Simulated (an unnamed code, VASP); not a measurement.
# Cross-check of Al31O48 (V_Al) between VASP and the unnamed code, part 2 of 2

Aim: how closely do two programs agree when they are given the same cell, functional and k mesh? The cell is taken from a series of runs on this material, whose earlier steps may have relaxed, scaled, displaced or heated it; both programs get it as it stands.

VASP 6.6.1 and the unnamed code.

So far: The structure; the unnamed code: single point, PBE0.

In doubt: the hybrid run may have settled on a false gap or state (step 2), so the values of those runs are not to be relied on.

### 3. VASP: single point, PBE0

Level of this step: PBE0, spin-polarised from a ferromagnetic start; plane waves and PAW (Al, O) (VASP).

The same cell, functional and mesh now go to VASP, with its own data sets.

Lines of VASP's logs that name or quote its potential files are left out.

The run reads the wave functions of an earlier VASP run, which isn't shown here.

The input, INCAR:

```
SYSTEM = Al31O48
PREC = Accurate
ENCUT = 520
EDIFF = 1E-06
NELM = 100
ISMEAR = 0
SIGMA = 0.01
LREAL = Auto
ALGO = Normal
LHFCALC = .TRUE.
AEXX = 0.25
GGA = PE
LASPH = .TRUE.
NBANDS = 245
ISPIN = 2
MAGMOM = -0 -0 -0 -0 -0 -0 -0 -0 -0 -0 -0 -0 -0 -0 -0 -0 -0 -0 -0 -0 -0 -0 -0 -0 -0 -0 -0 -0 -0 0 -0 0.02 0 0.02 0.02 0 0 0.54 0.14 0.01 -0 0 0.01 0.01 0.01 -0 0.54 0.15 0 0.01 0.01 0 0 0.02 0 -0 0 0.54 0.01 0.01 0.15 0 0.02 0.01 0 0 0.01 0 0 0 0.02 0.01 0.02 0.12 0 0.12 0.12 0 0
PRECFOCK = Fast
LORBIT = 11
LWAVE = .FALSE.
LCHARG = .FALSE.
ISIF = 2
NUPDOWN = 3
```

The input, POSCAR:

```
Al31O48
1.0
    4.8087489116      2.7763325122      8.7491266608
   -4.8087489116      2.7763325122      8.7491266608
    0.0000000000     -5.5526649235      8.7491266928
Al O
31 48
Direct
    0.1758452906      0.1759981734      0.1766766970
    0.3297300134      0.3298803892      0.3305888607
    0.0736078536      0.0738144093      0.0743991529
    0.4243346865      0.4273990983      0.9278934241
    0.1715988026      0.1752463476      0.6799083080
    0.3243786375      0.3212703040      0.8264043060
    0.0753483603      0.0740477638      0.5734382875
    0.4271777920      0.9272470625      0.4251418141
    0.1750117517      0.6793301887      0.1723249160
    0.3210460113      0.8257252098      0.3252135975
    0.0738390965      0.5728342320      0.0761062815
    0.4262258256      0.9250815105      0.9256017582
    0.1762895108      0.6772804457      0.6771223791
    0.3254899315      0.8233473212      0.8235283829
    0.0834276484      0.5703340790      0.5667173889
    0.9270949831      0.4245417216      0.4279876381
    0.6790946702      0.1717440114      0.1758097298
    0.8256012580      0.3246122060      0.3218673384
    0.5726063977      0.0755141764      0.0746513280
    0.9247801711      0.4264192925      0.9256778903
    0.6763309703      0.1764889844      0.6778673816
    0.8227523714      0.3256782953      0.8239044675
    0.5658733056      0.0837116872      0.5708995486
    0.9248484503      0.9250227068      0.4270539045
    0.6770248007      0.6765276284      0.1770867988
    0.8231269478      0.8229678089      0.3263163112
    0.5700611124      0.5661702219      0.0842748242
    0.9264648749      0.9266513108      0.9272344143
    0.6765196163      0.6767227742      0.6773848241
    0.8249146141      0.8251420153      0.8257517630
    0.5734827208      0.5736865593      0.5742623193
    0.2784306459      0.4715567924      0.1260036500
    0.3743065017      0.2217434232      0.0287390572
    0.1251955366      0.2786526844      0.4721521732
    0.4713992134      0.1253658676      0.2792026139
    0.2215435719      0.0281197104      0.3751455391
    0.0279365460      0.3745343643      0.2223290171
    0.2585367499      0.4749472817      0.6441168701
    0.3693808464      0.2088831905      0.5347303320
    0.1236597419      0.2782053548      0.9734469802
    0.4707010566      0.1249029117      0.7789357980
    0.2204701162      0.0267875173      0.8768157459
    0.0269278597      0.3757287885      0.7218665487
    0.2779944993      0.9728009430      0.1245056323
    0.3754906382      0.7212647598      0.0277498267
    0.1246558752      0.7783526874      0.4715209797
    0.4746956756      0.6434393541      0.2594304362
    0.2085655233      0.5341947764      0.3701861450
    0.0265836530      0.8762169890      0.2212896527
    0.2769799238      0.9676822208      0.6264177998
    0.3754061892      0.7207829336      0.5268912502
    0.1247517190      0.7788381373      0.9718265526
    0.4718426590      0.6248864810      0.7780807803
    0.2212943364      0.5297063404      0.8774332786
    0.0280076962      0.8754608164      0.7223705969
    0.7781204933      0.4709071821      0.1255105149
    0.8759892690      0.2206635395      0.0274255480
    0.6432997432      0.2587855262      0.4755019492
    0.9726397454      0.1238855465      0.2788292556
    0.7210576967      0.0271812921      0.3762888432
    0.5339078960      0.3696056211      0.2094655615
    0.7772892280      0.4720537245      0.6254801576
    0.8766553893      0.2215015235      0.5302851554
    0.6256278047      0.2771468417      0.9683074512
    0.9710539116      0.1249424062      0.7794458153
    0.7215508327      0.0282248494      0.8760631277
    0.5260988737      0.3755920902      0.7213823522
    0.7786810936      0.9712115951      0.1255417311
    0.8752460737      0.7217519941      0.0288447850
    0.6246908130      0.7774882314      0.4726264365
    0.9675196527      0.6258313945      0.2777572986
    0.7206010570      0.5262994250      0.3761875971
    0.5294875674      0.8768289311      0.2220921550
    0.7789903482      0.9702784566      0.6264003652
    0.8755153100      0.7213095426      0.5287568183
    0.6255843900      0.7792261401      0.9708805928
    0.9700377320      0.6257945971      0.7798362424
    0.7210371861      0.5281314091      0.8764039588
    0.5279384727      0.8757612013      0.7218919981
```

The input, KPOINTS:

```
Automatic mesh
0
Gamma
1 1 1
0 0 0
```

Potentials, in the order of the species: Al and O (PBE family, release 64).

Command:

```
$ export OMP_NUM_THREADS=3
$ mpirun -np 1 vasp_gam
```

Numbers of over 12 decimals in the logs are rounded to 6 here.

The log of the run:

```text
[banner, memory and clock lines left out]
running    1 mpi-ranks, on    1 nodes
[...]
Offloading initialized ...    1 GPUs detected
[...]
LDA part: xc-table for (Slater+PW92), standard interpolation
 found WAVECAR, reading the header
 POSCAR, INCAR and KPOINTS ok, starting setup
[...]
reading WAVECAR
 the WAVECAR file was read successfully
 initial charge from wavefunction
 entering main loop
       N       E                     dE             d eps       ncg     rms          rms(c)
DAV:   1    -0.733874107589E+03   -0.73387E+03   -0.17140E+01  1160   0.873E+00    0.395E+01
DAV:   2    -0.738157654225E+03   -0.42835E+01   -0.47737E+00  1272   0.880E+00    0.299E+01
DAV:   3    -0.740165225258E+03   -0.20076E+01   -0.10492E+01  1128   0.383E+00    0.203E+01
DAV:   4    -0.741238589408E+03   -0.10734E+01   -0.80122E+00  1168   0.493E+00    0.124E+01
[...]
DAV:  23    -0.741699761623E+03    0.75509E-05   -0.16700E-05  1128   0.151E-02    0.129E-02
DAV:  24    -0.741699758855E+03    0.27676E-05   -0.92211E-06   976   0.793E-03    0.925E-03
DAV:  25    -0.741699758993E+03   -0.13760E-06   -0.91707E-06   936   0.564E-03
   1 F= -.74169976E+03 E0= -.74169976E+03  d E =-.203250E-13  mag=     3.0000
```

Parts of OUTCAR (step 3):

```text
  FREE ENERGIE OF THE ION-ELECTRON SYSTEM (eV)
  ---------------------------------------------------
  free  energy   TOTEN  =      -741.6997589928 eV

  energy  without entropy=     -741.6997589928  energy(sigma->0) =     -741.69975899

 magnetization (x)
# of ion       s       p       d       tot
------------------------------------------
    1       -0.000  -0.000   0.000  -0.000
    2       -0.002  -0.003   0.000  -0.005
    3       -0.000  -0.000   0.000  -0.000
    4       -0.000  -0.000   0.000  -0.001
    5       -0.001  -0.001   0.000  -0.002
    6       -0.002  -0.003   0.000  -0.005
    7       -0.000   0.000   0.000  -0.000
    8       -0.000  -0.000   0.000  -0.001
    9       -0.001  -0.001   0.000  -0.002
   10       -0.002  -0.003   0.000  -0.005
   11       -0.000   0.000   0.000  -0.000
   12       -0.000  -0.000   0.000  -0.001
   13       -0.003  -0.003   0.000  -0.006
[...]
--------------------------------------------------
tot          0.018   2.605   0.000   2.623
```

The k-mesh is coarse for unscreened exact exchange, which converges slowly with it.

### 4. Side by side

Known differences besides the potentials themselves: exact exchange at q = 0 is treated differently, which shows on coarse meshes; VASP keeps PBE cores, the unnamed code makes them for the functional; fixed occupations in the unnamed code, narrow Gaussian smearing in VASP; the cutoff is 420 eV in the unnamed code and 520 eV in VASP (PREC = Accurate, projectors in real space); VASP takes a coarser grid for exact exchange (PRECFOCK = Fast); site moments are counted in spheres of each program's own size. Total energies have different zeros and are not compared.

Both answers:

| quantity | unnamed code | VASP | difference |
| --- | --- | --- | --- |
| total moment, fixed by the input (μB) | 3.00 | 3.00 | 0.00 |
| moment on O58 (μB) | 0.54 | 0.53 | +0.01 |
| moment on O38 (μB) | 0.54 | 0.53 | +0.01 |
| moment on O47 (μB) | 0.54 | 0.53 | +0.01 |
| moment on O61 (μB) | 0.15 | 0.16 | -0.01 |
| moment on O48 (μB) | 0.15 | 0.16 | -0.01 |
| moment on O39 (μB) | 0.14 | 0.15 | -0.01 |
| moment on O77 (μB) | 0.12 | 0.11 | 0.00 |
| moment on O76 (μB) | 0.12 | 0.11 | 0.00 |

Forces on 7 of the 79 atoms, those with the largest forces and the largest differences (eV/Å; atoms numbered as in POSCAR):

| atom | unnamed code x, y, z | VASP x, y, z |
| --- | --- | --- |
| Al6 | 0.491, -0.753, 0.526 | 0.466, -0.703, 0.480 |
| Al10 | -0.892, -0.042, 0.528 | -0.836, -0.045, 0.483 |
| Al13 | -0.638, 0.055, 0.616 | -0.599, 0.060, 0.597 |
| Al15 | -0.399, 0.249, -0.852 | -0.370, 0.226, -0.795 |
| Al18 | 0.408, 0.801, 0.527 | 0.376, 0.754, 0.480 |
| Al23 | -0.030, -0.475, -0.867 | -0.024, -0.440, -0.808 |
| Al27 | 0.419, 0.218, -0.848 | 0.385, 0.205, -0.790 |

The forces differ by 18 meV/Å r.m.s., which is 8.1 % of the r.m.s. force of 0.225 eV/Å (both taken over all components).

### 5. What came out

| Property | Result |
| --- | --- |
| r.m.s. force difference (single point, PBE0) | 8.1 % of the r.m.s. force |

In words: The r.m.s. force difference is 8.1 % of the r.m.s. force (single point, PBE0), beyond the 3 % picked in this series as the mark of a large difference. What causes the difference of the single point, PBE0 pair stays open here. Such differences can come from data sets, numerical settings and the points named under the comparisons, not from the functional's error against experiment.

[Lines on the potential files, build, host, timing and source positions are cut from VASP's logs without a mark.]

[Logs are printed without paths, hosts, clocks, repeated set-up lines and the standing remarks that a program may print on its own settings, such as how far it seeks lower states.]

[Hosts, paths, dates, database ids (printed as entryN), source tags and the programs' standing remarks are cut or masked in the printed files.]

[VASP runs that did not converge can be left out without a line of their own.]
